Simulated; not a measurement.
Computed with DFT PBE, scalar-relativistic, plane waves, PAW. All cells share a 420 eV cutoff and Γ-centred k meshes spaced at most about 0.3 Å⁻¹ (about 0.25 or finer for metals, 2π included). No spin polarisation.

These are static total energies at zero pressure.

**Question.** Order these relaxed structures of RbP3 by energy, lowest first, with the energy over the lowest of them.
A.

```xyz
8
Lattice="4.1330 2.3862 5.1504 -4.1330 2.3862 5.1504 0.0000 -4.7724 5.1504" Properties=species:S:1:pos:R:3 pbc="T T T"
Rb    0.0000    0.0000    3.8573
Rb    0.0000    0.0000   11.5940
P     2.6475   -1.5285    9.6247
P     0.0000    3.0571    9.6247
P    -2.6475   -1.5285    9.6247
P    -2.6475    1.5285    5.8266
P     2.6475    1.5285    5.8266
P     0.0000   -3.0571    5.8266
```

B.

```xyz
8
Lattice="5.6204 0.0000 0.0000 -2.8102 4.8674 0.0000 0.0000 0.0000 9.6091" Properties=species:S:1:pos:R:3 pbc="T T T"
Rb    0.0000    3.2450    2.4023
Rb    2.8102    1.6225    7.2068
P     0.0000    0.0000    2.4023
P     0.0000    0.0000    7.2068
P     0.0000    3.2450    6.2110
P     2.8102    1.6225    1.4065
P     0.0000    3.2450    8.2026
P     2.8102    1.6225    3.3981
```

**Answer.** A (0 meV/atom), B (900 meV/atom). Forms: A R-3m; B anti-Na3As type, P6_3/mmc. Counting P atoms around Rb (those within 1.25 times the shortest such distance or 1.15 times the sum of covalent radii; a plus sign parts nearer from farther groups): A has Rb 6+6; B has Rb 9+2. A holds P–P units of three or more atoms (shortest 2.18 Å); B holds P–P pairs (shortest 1.99 Å). Both come from invented guesses.

Cells relaxed within their symmetry can be saddle points. Some types were kept out of the candidates beforehand, so the set may lack a known form.
